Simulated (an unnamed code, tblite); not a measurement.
Ga2BiP: GFN1-xTB, run from Python

These are simulated results from tblite 0.8.0, not measurements. The cell was built from a prototype and was relaxed with r2SCAN in plane waves (unnamed code). It may be hypothetical. All runs are without spin polarisation.

It is orthorhombic, Pmn2_1 (No. 31); a = 4.146 Å, b = 8.376 Å, c = 5.870 Å in the conventional setting, 25.48 Å³ an atom. P is surrounded by 4 Ga at 2.36–2.45 Å; Ga is surrounded by 3 P at 2.39–2.45 Å and 1 Bi at 2.74 Å; Bi is surrounded by 4 Ga at 2.68–2.74 Å; Ga is surrounded by 1 P at 2.36 Å and 3 Bi at 2.68–2.73 Å.

tblite solves periodic systems at the zone centre alone, so the script builds a cluster of 2×1×2 conventional cells (32 atoms), which folds in a coarse mesh of k points.

The script, run.py:

```python
import json
from ase import Atoms
from ase.build import make_supercell
from ase.units import Bohr, GPa, Hartree
from tblite.interface import Calculator

atoms = Atoms(['P', 'Ga', 'P', 'Ga', 'Bi', 'Ga', 'Bi', 'Ga'],
              cell=[[4.1455793, 0.0, 0.0], [0.0, 8.37612567, 0.0], [0.0, 0.0, 5.86973046]],
              scaled_positions=[[0.0, 0.394008052, -0.000997821], [0.5, 0.398017987, 0.220127784], [0.5, 0.605991948, 0.499002179], [0.0, 0.601982013, 0.720127784], [0.0, 0.865792251, -0.003762799], [0.5, 0.844143267, 0.284632836], [0.5, 0.134207749, 0.496237201], [0.0, 0.155856733, 0.784632836]],
              pbc=True)
cluster = make_supercell(atoms, [[2, 0, 0], [0, 1, 0], [0, 0, 2]])
calc = Calculator('GFN1-xTB', cluster.numbers, cluster.positions / Bohr, lattice=cluster.cell[:] / Bohr, periodic=cluster.pbc)
calc.set('temperature', 0.02 / Hartree)
calc.set('max-iter', 150)
res = calc.singlepoint()
levels = res.get('orbital-energies') * Hartree
nv = round(res.get('orbital-occupations').sum() / 2)
cells = len(cluster) // len(atoms)
out = {'energy_per_cell': res.get('energy') * Hartree / cells, 'homo': levels[nv - 1], 'lumo': levels[nv],
       'stress': (-res.get('virial') * Hartree / cluster.get_volume() / GPa).tolist(), 'charges': res.get('charges')[:len(atoms)].tolist(), 'electrons': 2 * nv / cells}
json.dump(out, open('results.json', 'w'))
for key, value in out.items():
    print(key, value)
```

Command: `python run.py`.

The log:

```
------------------------------------------------------------
  cycle        total energy    energy error   density error
------------------------------------------------------------
      1     -59.20493460361  -5.9183134E+01   4.1882934E-01
      2     -55.76356041005   3.4413742E+00   4.0967266E-01
      3     -59.23490731785  -3.4713469E+00   2.7863165E-01
      4     -60.22226969922  -9.8736238E-01   8.7468983E-02
      5     -60.27262182184  -5.0352123E-02   3.8242554E-02
      6     -60.28670430253  -1.4082481E-02   1.0708696E-02
      7     -60.28863943673  -1.9351342E-03   2.2900328E-03
      8     -60.28862173725   1.7699485E-05   1.3670126E-03
      9     -60.28865311392  -3.1376672E-05   3.1256728E-04
     10     -60.28865331936  -2.0544592E-07   1.9061252E-04
     11     -60.28865380828  -4.8892099E-07   1.0534350E-04
     12     -60.28865402010  -2.1181925E-07   1.2042026E-05
------------------------------------------------------------

energy_per_cell -410.13445935764213
homo -6.428063151177923
lumo -5.652655666615546
stress [[15.137357520707939, 2.4872832301340813e-06, -4.1800493192392517e-07], [2.4872832300625524e-06, 15.793242693863656, -5.842832555762994e-07], [-4.180049318886226e-07, -5.84283255693654e-07, 8.16596460767591]]
charges [-0.23733377398997882, 0.181302806249644, -0.2372539868241297, 0.18131391850147555, 0.10696178198444795, -0.050979671563319146, 0.10695313858565414, -0.05098885466546438]
electrons 32.0
```

The cycle table is in hartree for the whole cluster, and the lines after it are in eV (the energy for one cell). The printed stress is in GPa and positive in compression, and the pressure is its mean diagonal.

GFN1-xTB gives a gap of 0.78 eV. On the same cell, plane-wave PBE (unnamed code, 6×4×4 k points and the special points) gives no gap (an overlap of 0.37 eV at the points read) and r2SCAN no gap (an overlap of 0.14 eV at the points read); on shared hosts these took about 52 and 86 core-seconds on the 8-atom cell. Spin-orbit coupling, left out in all these runs, can cut or reorder the gap by tenths of an eV, up to about 1 eV with Pb or Bi. It shows a gap where PBE has none, though the cluster may miss the k points where PBE's bands overlap. xTB was fitted to molecules, so gaps, charges and pressures of solids can be far off, and the gap also depends on the size of the cluster.

The same script was run on cells scaled at fixed shape and fractional coordinates:

```
volume (Å³/atom)  energy (meV/atom)  pressure (GPa, positive in compression)  gap (eV)
           22.42              400.3                                    31.03      0.99
           23.95              157.8                                    20.46      0.87
           25.48                0.0                                    13.03      0.78
           27.01              -97.5                                     7.70      0.69
           28.53             -151.5                                     3.80      0.62
```

The minimum lies beyond the largest of these volumes.

xTB was fitted mostly to molecules, and a small cluster samples few k points, so gaps, pressures and kinks along a curve can be far from a solid's.

Spin-orbit coupling is left out; in compounds of Pb, Bi, Tl or Hg it can lower a gap by up to about 1 eV, split its edges or invert the bands.
